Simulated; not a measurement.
# HfSi (101): surface energy and levels, part 2 of 2

This session takes HfSi and sets out to compute energy, relaxation and work function or band edges of the (101) face.

DFT PBE+D3(BJ), scalar-relativistic, plane waves, PAW. Earlier steps stand in the parts before.

## Step 5: All atoms of the slab relaxed

input.yaml reads:

```yaml
crystal:
  lattice:
    - [3.7535852782, 0.0, 0.0]
    - [0.0, 8.5786277102, 0.0]
    - [0.0, 0.0, 26.6094821648]
  atoms:
    - { symbol: Si, position: [0.75, 0.7375634554, 0.2818544139] }
    - { symbol: Si, position: [0.25, 0.2921645451, 0.2952737844] }
    - { symbol: Hf, position: [0.75, 0.0678833731, 0.297741192] }
    - { symbol: Hf, position: [0.75, 0.4752973842, 0.3368952909] }
    - { symbol: Hf, position: [0.25, 0.7895933687, 0.3522311039] }
    - { symbol: Hf, position: [0.25, 0.1970073799, 0.3913852028] }
    - { symbol: Si, position: [0.75, 0.9727262079, 0.3938526104] }
    - { symbol: Si, position: [0.25, 0.5273272976, 0.4072719809] }
    - { symbol: Si, position: [0.75, 0.3700088319, 0.4372912165] }
    - { symbol: Si, position: [0.25, 0.9246099216, 0.450710587] }
    - { symbol: Hf, position: [0.75, 0.7003287495, 0.4531779946] }
    - { symbol: Hf, position: [0.75, 0.1077427607, 0.4923320935] }
    - { symbol: Hf, position: [0.25, 0.4220387452, 0.5076679065] }
    - { symbol: Hf, position: [0.25, 0.8294527564, 0.5468220054] }
    - { symbol: Si, position: [0.75, 0.6051715844, 0.549289413] }
    - { symbol: Si, position: [0.25, 0.1597726741, 0.5627087835] }
    - { symbol: Si, position: [0.75, 0.0024542084, 0.5927280191] }
    - { symbol: Si, position: [0.25, 0.557055298, 0.6061473896] }
    - { symbol: Hf, position: [0.75, 0.332774126, 0.6086147972] }
    - { symbol: Hf, position: [0.75, 0.7401881372, 0.6477688961] }
    - { symbol: Hf, position: [0.25, 0.0544841217, 0.6631047091] }
    - { symbol: Hf, position: [0.25, 0.4618981329, 0.702258808] }
    - { symbol: Si, position: [0.75, 0.2376169609, 0.7047262156] }
    - { symbol: Si, position: [0.25, 0.7922180505, 0.7181455861] }
basis:
  ecutwfc: 420
kpoints:
  mp_grid: { grid: [9, 4, 1] }
hamiltonian:
  xc: pbe
  dispersion: d3bj
scf:
  occupations: { method: gaussian, width: 0.1 }
output:
  forces: true
  eigenvalues: true
  write_density: true
  write_potential: true
  elf: true
  volumetric_format: npy
relax:
  adjacent_minimum: "off"
  f_tol: 0.02
  max_steps: 60
efield:
  axis: 3
  dipole_correction: true
  ramp_width: 0.04
```

Launch:

```bash
dft run input.yaml --threads 4 --pin off --max-ram 9216MiB --backend cpu --events-out ev --progress --plain --runs-dir out
```

Log:

```text
Warning: RAYON_NUM_THREADS=4 ignored (pool sized by the plan → 4); use --threads N
Engine: dft, aarch64-unknown-linux-gnu
Pseudopotentials: kind: paw
Pseudopotential: Si, paw, valence charge 4, recommended cutoff 420 eV (normal), Si.paw
Pseudopotential: Hf, paw, valence charge 26, recommended cutoff 420 eV (normal), Hf.paw
Functional definition: PBE
  parameter kappa = 0.804
  parameter beta = 0.06672455060314922
  exchange = pbe_x(kappa = kappa, mu = beta*pi^2/3)
  correlation = pbe_c(beta = beta)
Crystal: 24 atoms, lattice volume = 856.842 Å³
Basis set: ecut = 420 eV, 16785 PW (Γ), exchange–correlation on 54×120×360 points (8 copies of the dense FFT grid, shifted against one another)
Bands: 216, of which v1, the nominal top of the filled ones, is band 180 counted from 1 (179 counted from 0)
Symmetry: 2 space group operations
k-points: 15 of 36 (time reversal used)
Non-local potential: Si, projectors of the file, l = 0: 2, l = 1: 2, l = 2: 2
Non-local potential: Hf, projectors of the file, l = 0: 3, l = 1: 2, l = 2: 2, l = 3: 3
PAW form: soft (Blöchl's): semilocal exchange-correlation on the pseudo side does not see the compensation charge
PAW one-centre angular grid: Si, 110 points (default); XC on 64 Gauss nodes
PAW one-centre angular grid: Hf, 590 points (default); XC on 64 Gauss nodes
Initial density: superposition of atomic densities (neutral atoms: chi_scale 0, normalization atom), corrected by the library's trained network
Initial wavefunctions: pseudopotential atomic-orbital guess
Functional: x = pbe(κ = 0.804, μ = 0.2195149727645171), c = pbe(β = 0.06672455060314922)
SCF iter   1: F=—  HF=-196305.513748 eV  |F-HF|=—  |Δ(HF+E_count)|=         —  Δρ=2.81e-3  dr2=6.44e-1  ethr=1.77e-3  p=0.000 e·Å  D=1.74e-12 V/Å  ΔV_dip=-0.00 eV  dr2_dipole=2.25e-7  V_vac-E_F(+/−)=4.74/4.74 eV  ⟨swp⟩=7.0  Hψ=12360  notcnv=0  defer=45
efield: sawtooth ramp at fractional position 0.9800 (placed from the atoms, in the widest stretch of the axis that holds none; the zero of the levels goes with the place), width 0.0400; the density the first Hamiltonian is built on has a dipole p = 0.000 e·Å; the dipole correction subtracts the counter field D = 1.74e-12 V/Å, which shifts the + side's vacuum level by -0.00 eV against the − side's; the planar-averaged density in the ramp window peaks in size at 3.6e-6 e/Å³
preconditioner: auto → LDOS  [metal: Δε(μ)=0.064 eV  Ē_g=15.956 eV  σ=0.100 eV  W_gap=0.35  n_scr=210 (ndim 8)  ℏωp=23.3 eV  f_vac=0.465  D(μ)=10.96/eV (n_scr^D=40)  β→1.0]
SCF iter   2: F=—  HF=-196305.472550 eV  |F-HF|=—  |Δ(HF+E_count)|=   4.12e-2  Δρ=1.17e-3  dr2=5.90e-2  ethr=1.79e-4  p=-0.000 e·Å  D=-1.93e-7 V/Å  ΔV_dip=0.00 eV  dr2_dipole=1.56e-9  V_vac-E_F(+/−)=4.55/4.55 eV  ⟨swp⟩=2.1  Hψ=5054  notcnv=0  defer=97
SCF iter   3: F=—  HF=-196305.464585 eV  |F-HF|=—  |Δ(HF+E_count)|=   7.97e-3  Δρ=4.23e-4  dr2=7.02e-3  ethr=1.64e-5  p=-0.000 e·Å  D=-7.89e-6 V/Å  ΔV_dip=0.00 eV  dr2_dipole=9.03e-8  V_vac-E_F(+/−)=4.55/4.55 eV  ⟨swp⟩=2.2  Hψ=5145  notcnv=0  defer=97
SCF iter   4: F=—  HF=-196305.463054 eV  |F-HF|=—  |Δ(HF+E_count)|=   1.53e-3  Δρ=1.07e-4  dr2=2.11e-4  ethr=1.95e-6  p=-0.000 e·Å  D=-1.24e-6 V/Å  ΔV_dip=0.00 eV  dr2_dipole=9.62e-9  V_vac-E_F(+/−)=4.54/4.54 eV  ⟨swp⟩=2.1  Hψ=5210  notcnv=0  defer=88
SCF iter   5: F=—  HF=-196305.463056 eV  |F-HF|=—  |Δ(HF+E_count)|=   2.37e-6  Δρ=4.05e-5  dr2=2.18e-5  ethr=5.87e-8  p=-0.000 e·Å  D=-8.12e-7 V/Å  ΔV_dip=0.00 eV  dr2_dipole=1.07e-10  V_vac-E_F(+/−)=4.54/4.54 eV  ⟨swp⟩=2.9  Hψ=5789  notcnv=0  defer=81
iter 6 did not close the SCF: its close was put off until two iterations running show no level that it waits for move by more than its bar (scf_convergence_deferred on its scf_iter line)
SCF iter   6: F=-196305.463060 eV  HF=-196305.463061 eV  |F-HF|=9.01e-7  |Δ(HF+E_count)|=   4.08e-6  Δρ=1.49e-5  dr2=2.49e-6  ethr=2.78e-9  p=-0.000 e·Å  D=-4.42e-7 V/Å  ΔV_dip=0.00 eV  dr2_dipole=1.47e-11  V_vac-E_F(+/−)=4.54/4.54 eV  ⟨swp⟩=23.3  Hψ=39311  notcnv=0
SCF iter   7: F=-196305.463061 eV  HF=-196305.463061 eV  |F-HF|=1.65e-7  |Δ(HF+E_count)|=   8.24e-7  Δρ=6.22e-6  dr2=5.01e-7  ethr=6.93e-10  p=-0.000 e·Å  D=-1.98e-7 V/Å  ΔV_dip=0.00 eV  dr2_dipole=1.83e-11  V_vac-E_F(+/−)=4.54/4.54 eV  ⟨swp⟩=10.9  Hψ=29846  notcnv=0
SCF 1 converged in 7 iterations: F = -196305.463061 eV  dr2 = 5.01e-7
relax step   1: F+E_penalty+E_count = -196305.46306120 eV  Δ(F+E_penalty+E_count) = +0.000e0 eV  max|allowed force component| = 8.233e-1 eV/Å  Δτ_max = 0.0000 Å  (7 SCF iters, dr2 threshold 1.00e-5 eV, accepted)
[... 13 lines left out ...]
relax step   2: F+E_penalty+E_count = -196305.68861026 eV  Δ(F+E_penalty+E_count) = -2.255e-1 eV  max|allowed force component| = 5.015e-1 eV/Å  Δτ_max = 0.1986 Å  (7 SCF iters, dr2 threshold 4.24e-5 eV, accepted)
[... 19 lines left out ...]
relax step   4: F+E_penalty+E_count = -196305.80676132 eV  Δ(F+E_penalty+E_count) = -2.706e-3 eV  max|allowed force component| = 3.178e-2 eV/Å  Δτ_max = 0.0106 Å  (6 SCF iters, dr2 threshold 6.46e-7 eV, accepted)
[... 9 lines left out ...]
relax step   5: F+E_penalty+E_count = -196305.80723495 eV  Δ(F+E_penalty+E_count) = -4.736e-4 eV  max|allowed force component| = 6.382e-3 eV/Å  Δτ_max = 0.0078 Å  (6 SCF iters, accepted)
WARN: The output density's exchange-correlation potential varies sharply where the density is thin. Do not read a vacuum level from v_tot or v_xc, or from such a field of the output density. On a cell that repeats whose density bears no net charge and no dipole along the vacuum's axis use v_es (v_loc + v_h of the components); under efield.dipole_correction with no amplitude use v_es + v_field, which holds any external_charges[].barrier, or the levels of the report's work_function block, which leave it out; under a non-zero efield.amplitude the vacuum is tilted and has no level; on a cell that repeats and bears such a dipole with no correction it is tilted too, and efield.dipole_correction with no amplitude gives each side of its ramp a level where efield: is served; in a cell that repeats whose density bears a net charge (total_charge, or a fill off its count) it is curved and has none; of a slab under crystal.periodic whose density bears no net charge use v_es, which has a level on each side, short of where the two are joined; of another it falls or rises all the way out and has none; of a slab beside external_charges read slab_vacuum_level instead, which it has where they leave it neutral. The grid or the basis barely resolves most such structure, and the values can differ between equally converged runs; as a rule a tighter scf.convergence.dr2_threshold does not remove it. Where the density itself ripples (under the LDA too) a higher basis.ecutwfc lessens it. The files hold the spikes' plane waves up to the density's cutoff. Files: v_tot_of_output_density and the like, and their columns of v_z.tsv (output.write_potential); v_xc_of_output_density and the like, and their columns of v_comp_z.tsv (output.write_potential_components). Measured: with its Gaussian average of σ = 0.25 Å subtracted twice, the exchange-correlation potential is over 0.1 eV at 11 of the grid points where the equally averaged density (valence and model cores) is under 1e-3 e/Å³, and 0.261 eV at the most among them, at an averaged density of 1.6e-8 e/Å³. See output.write_potential in the manual, Limitations
SCF converged after 6 iterations
Free energy (F): -196305.807235 eV
Harris-Foulkes:  -196305.807235 eV  (|F-HF|=6.26e-9)
Internal energy: -196305.750012 eV  (E = F + TS)
E sigma→0 (E₀):  -196305.778624 eV
Entropy (-TS):   -0.057223 eV (-2.384 meV/atom)
Fermi energy:    5.945493 eV
Dipole field:    D = 0.000000 V/Å  (p = 0.000001 e·Å, saw-weighted, corrected)
Work function:   Φ+ = 4.6194 eV   Φ− = 4.6194 eV
Levels:          The Fermi level and band energies are counted from a zero that moves with the ramp; work functions are not
--- Per-component energies (eV) ---
  E_band       = -3884.564097
  E_kinetic    = 5584.078794
  E_local      = -535100.466395  (includes V_loc(G=0)·N_el)
  E_nonlocal   = -14622.192538
  E_hartree    = 263479.797905
  E_xc         = -4271.573971
  E_vxc        = -3768.182343  (∫ρ·V_xc dr)
  E_paw        = -89277.057782  (= ΣΔE_a)
  E_vpaw       = 17062.656523  (= ΣTr[D̂ρ^β])
  E_aug_tail   = 0.000061  (compensation charges beyond the density's cutoff)
  E_efield     = 0.000000  (sawtooth field / dipole correction)
  E_vefield    = 0.000000  (∫n·V_field dr)
  E_ewald      = 177910.838429
  E_disp       = -9.174516  (pairwise vdW)
  E_smearing   = -0.057223  (= −TS)
  E_closure    = -0.000000  (closes the sum)
  Σ components = -196305.807235   (vs F -196305.807235, Δ=0.00e0)
--- Forces (eV/Å), atoms counted from 1 ---
  atom   1  Si     0.00000000     0.00196208     0.00363375
  atom   2  Si     0.00000000    -0.00137298    -0.00006920
  atom   3  Hf     0.00000000    -0.00008836    -0.00226534
  atom   4  Hf     0.00000000     0.00170671     0.00032697
  atom   5  Hf     0.00000000    -0.00294938     0.00253777
  atom   6  Hf     0.00000000     0.00238836     0.00564746
  atom   7  Si     0.00000000     0.00114512    -0.00379599
  atom   8  Si     0.00000000    -0.00007818    -0.00237737
  atom   9  Si     0.00000000    -0.00638214    -0.00258092
  atom  10  Si     0.00000000     0.00059729    -0.00164072
  atom  11  Hf     0.00000000    -0.00026145    -0.00007500
  atom  12  Hf     0.00000000    -0.00122862    -0.00362252
  atom  13  Hf     0.00000000     0.00123106     0.00362651
  atom  14  Hf     0.00000000     0.00026434     0.00007426
  atom  15  Si     0.00000000    -0.00060099     0.00164115
  atom  16  Si     0.00000000     0.00638147     0.00258017
  atom  17  Si     0.00000000     0.00007615     0.00237183
  atom  18  Si     0.00000000    -0.00114908     0.00379462
  atom  19  Hf     0.00000000    -0.00238569    -0.00564994
  atom  20  Hf     0.00000000     0.00294681    -0.00253719
  atom  21  Hf     0.00000000    -0.00170670    -0.00032543
  atom  22  Hf     0.00000000     0.00008747     0.00226534
  atom  23  Si     0.00000000     0.00138186     0.00007228
  atom  24  Si     0.00000000    -0.00196450    -0.00363272
  max |Σ_I F_I| component: 6.48e-7 eV/Å
--- Band table (eV; the first three rows and the last of 15) ---
[... 4 lines left out ...]
--- Relaxed structure (5 steps of the walk, 5 accepted, 0 SCFs on fresh bases) ---
  F+E_penalty+E_count = -196305.80723495 eV   max|allowed force component| = 6.382e-3 eV/Å
  atoms:
    - { symbol: Si, position: [0.75, 0.7579830803333424, 0.2811827812863171] }
    - { symbol: Si, position: [0.24999999999999997, 0.2824076003649843, 0.2921350608271964] }
    - { symbol: Hf, position: [0.75, 0.06429024858694167, 0.29922312972431503] }
    - { symbol: Hf, position: [0.75, 0.4727997600433098, 0.3318806302116308] }
    - { symbol: Hf, position: [0.24999999999999997, 0.792036468109515, 0.35213648975054335] }
    - { symbol: Hf, position: [0.24999999999999997, 0.19344247123874145, 0.3918325822266215] }
    - { symbol: Si, position: [0.75, 0.9711078678725609, 0.3951855150770296] }
    - { symbol: Si, position: [0.24999999999999997, 0.5246841988748362, 0.40448278068417964] }
    - { symbol: Si, position: [0.75, 0.3709285660557122, 0.4358617970523956] }
    - { symbol: Si, position: [0.24999999999999997, 0.9242159929496182, 0.45164669668053287] }
    - { symbol: Hf, position: [0.75, 0.6991227320625201, 0.45282395910019524] }
    - { symbol: Hf, position: [0.75, 0.10898253166535869, 0.492941831041298] }
    - { symbol: Hf, position: [0.24999999999999997, 0.4207989607847885, 0.5070581618178955] }
    - { symbol: Hf, position: [0.24999999999999997, 0.830658758761227, 0.5471760366679554] }
    - { symbol: Si, position: [0.75, 0.6055655356132722, 0.5483533010951553] }
    - { symbol: Si, position: [0.24999999999999997, 0.15885296106816876, 0.5641381966368941] }
    - { symbol: Si, position: [0.75, 0.0050973379012615935, 0.595517218765428] }
    - { symbol: Si, position: [0.24999999999999997, 0.5586736688949463, 0.6048144851259079] }
    - { symbol: Hf, position: [0.75, 0.33633902367784196, 0.6081674178898683] }
    - { symbol: Hf, position: [0.75, 0.7377450574842213, 0.6478635192147345] }
    - { symbol: Hf, position: [0.24999999999999997, 0.05698170500213183, 0.66811937582116] }
    - { symbol: Hf, position: [0.24999999999999997, 0.46549124645108175, 0.7007768636592118] }
    - { symbol: Si, position: [0.75, 0.24737383086075623, 0.7078649335306738] }
    - { symbol: Si, position: [0.24999999999999997, 0.7717984666428612, 0.7188172361128585] }
```

Run time: 14 min. Hardware: 4 threads of Arm Neoverse V1, shared host; peak memory 4.5 GiB.

Step by step:

| step | E - E(step 1) (eV/cell) | largest force component (eV/Å) |
| --- | --- | --- |
| 1 | 0.0000 | 0.8233 |
| 2 | -0.2255 | 0.5015 |
| 3 | -0.3410 | 0.1017 |
| 4 | -0.3437 | 0.0318 |
| 5 | -0.3442 | 0.0064 |

Step 1 is the start.

This gives work function 4.62 eV.

Plane-averaged electrostatic potential energy of an electron across the slab, counted from the Fermi level:

z (Å), V (eV) and a bar:
```
     1.77       4.62 ##############################
     2.37       4.62 ##############################
     2.66       4.62 ##############################
     3.25       4.62 ##############################
     3.55       4.62 ##############################
     4.14       4.61 ##############################
     4.73       4.60 ##############################
     5.03       4.58 ##############################
     5.62       4.42 ##############################
     5.91       4.19 #############################
     6.50       2.71 ##########################
     7.10      -2.87 ###############
     7.39      -6.97 #######
     7.98      -9.30 ###
     8.28      -8.41 #####
     8.87      -6.98 #######
     9.17      -6.73 ########
     9.76      -6.75 ########
    10.35      -9.91 ##
    10.64     -10.76 
    11.24      -9.26 ###
    11.53      -9.71 ##
    12.12      -9.52 ##
    12.71      -7.49 ######
    13.01      -7.13 #######
    13.60      -7.13 #######
    13.90      -7.49 ######
    14.49      -9.52 ##
    15.08      -9.71 ##
    15.37      -9.26 ###
    15.97     -10.76 
    16.26      -9.91 ##
    16.85      -6.75 ########
    17.44      -6.73 ########
    17.74      -6.98 #######
    18.33      -8.41 #####
    18.63      -9.30 ###
    19.22      -6.97 #######
    19.51      -2.87 ###############
    20.10       2.71 ##########################
    20.70       4.19 #############################
    20.99       4.42 ##############################
    21.58       4.58 ##############################
    21.88       4.60 ##############################
    22.47       4.61 ##############################
    23.06       4.62 ##############################
    23.36       4.62 ##############################
    23.95       4.62 ##############################
    24.24       4.62 ##############################
    24.84       4.62 ##############################
```

Density in a lattice plane of the grid's cell (edges 8.58 and 26.61 Å, at 0.250 of the third edge), which holds Si and Hf.

Values in e/Å³, 12 rows by 6 columns:
```
 0.00  0.00  0.00  0.00  0.00  0.00
 0.00  0.00  0.00  0.00  0.00  0.00
 0.03  0.03  0.05  0.10  0.22  0.27
11.71  0.98  0.16  1.02  0.21  0.21
 0.22  0.30  0.19  0.40  0.35  0.88
 0.22  0.16  3.12  4.62  0.13  0.30
 0.32  4.47  0.23  0.20  0.27  0.29
 0.13  0.24  0.29  0.14  0.28  7.11
 0.03  0.12  0.16  0.02  0.02  0.04
 0.00  0.00  0.00  0.00  0.00  0.00
 0.00  0.00  0.00  0.00  0.00  0.00
 0.00  0.00  0.00  0.00  0.00  0.00
```
Columns run along the first of these edges and rows up along the second, over one cell in 6 and 12 even steps from the bottom left corner. Atoms in the plane (fractional): Si at (0.28, 0.29), Hf at (0.79, 0.35), Hf at (0.19, 0.39), Si at (0.52, 0.40), Si at (0.92, 0.45), Hf at (0.42, 0.51), Hf at (0.83, 0.55), Si at (0.16, 0.56), Si at (0.56, 0.60), Hf at (0.06, 0.67), Hf at (0.47, 0.70), Si at (0.77, 0.72).

ELF in the same plane.

Values, 12 rows by 6 columns:
```
0.00 0.00 0.00 0.00 0.00 0.00
0.00 0.00 0.00 0.00 0.07 0.07
0.17 0.19 0.09 0.06 0.90 0.88
0.83 0.33 0.18 0.26 0.50 0.61
0.36 0.36 0.46 0.60 0.64 0.32
0.52 0.43 0.58 0.68 0.39 0.18
0.56 0.70 0.17 0.19 0.65 0.61
0.41 0.49 0.64 0.36 0.13 0.77
0.15 0.82 0.79 0.15 0.06 0.13
0.00 0.02 0.01 0.00 0.00 0.00
0.00 0.00 0.00 0.00 0.00 0.00
0.00 0.00 0.00 0.00 0.00 0.00
```
Columns run along the first of these edges and rows up along the second, over one cell in 6 and 12 even steps from the bottom left corner. Atoms in the plane (fractional): Si at (0.28, 0.29), Hf at (0.79, 0.35), Hf at (0.19, 0.39), Si at (0.52, 0.40), Si at (0.92, 0.45), Hf at (0.42, 0.51), Hf at (0.83, 0.55), Si at (0.16, 0.56), Si at (0.56, 0.60), Hf at (0.06, 0.67), Hf at (0.47, 0.70), Si at (0.77, 0.72).

Both are smooth fields of the valence electrons: close to the nuclei they are not physical.

Maxima of ELF outside the ion cores: 0.92 beside Si, off the lines to its neighbours, 1.0 Å from Si; 0.72 on the Si–Si line, 1.2 Å from Si.

## Step 6: Surface energy and levels of (101)

The surface energy is (E_slab − N·E_bulk) / 2A, with N = 24 atoms and A = 32.20 Å².

|  | as cut | relaxed |
| --- | --- | --- |
| surface energy, mean of both faces | 2.89 J/m² | 2.81 J/m² |
| work function | 4.54 eV | 4.62 eV |
| dipole along +c (e·Å/cell) | 0.000 | 0.000 |

Spacings of the planes, from the bottom up:

```csv
plane,atoms,"spacing to the next, as cut (Å)",relaxed (Å),change (%),rumpling (Å)
1,Si,0.390,0.386,-1.1,0.000
2,HfSi,1.075,0.963,-10.4,0.189
3,Hf,0.408,0.539,+32.1,0.000
4,Hf,1.075,1.101,+2.4,0.000
5,HfSi,0.390,0.292,-25.1,0.089
6,Si,0.799,0.835,+4.5,0.000
7,Si,0.390,0.436,+11.7,0.000
8,HfSi,1.075,1.083,+0.8,0.031
9,Hf,0.408,0.376,-8.0,0.000
10,Hf,1.075,1.083,+0.8,0.000
11,HfSi,0.390,0.436,+11.7,0.031
12,Si,0.799,0.835,+4.5,0.000
13,Si,0.390,0.292,-25.1,0.000
14,HfSi,1.075,1.101,+2.4,0.089
15,Hf,0.408,0.539,+32.1,0.000
16,Hf,1.075,0.963,-10.4,0.000
17,HfSi,0.390,0.386,-1.1,0.189
18,Si,,,,0.000
```

## Step 7: Results

The summary covers parts 1 to 2.

| quantity | value |
| --- | --- |
| surface energy, (101), cut with Si on top | 2.81 J/m² |
| work function, (101), cut with Si on top | 4.62 eV |

**Reading.** The outermost spacing at the top of (101) contracts by 1.1 %, and relaxation gains 0.086 J/m² a face. Another spacing, gap 3 from the bottom, changes more, by +32.1 %. The runs treat Hf without spin-orbit coupling.
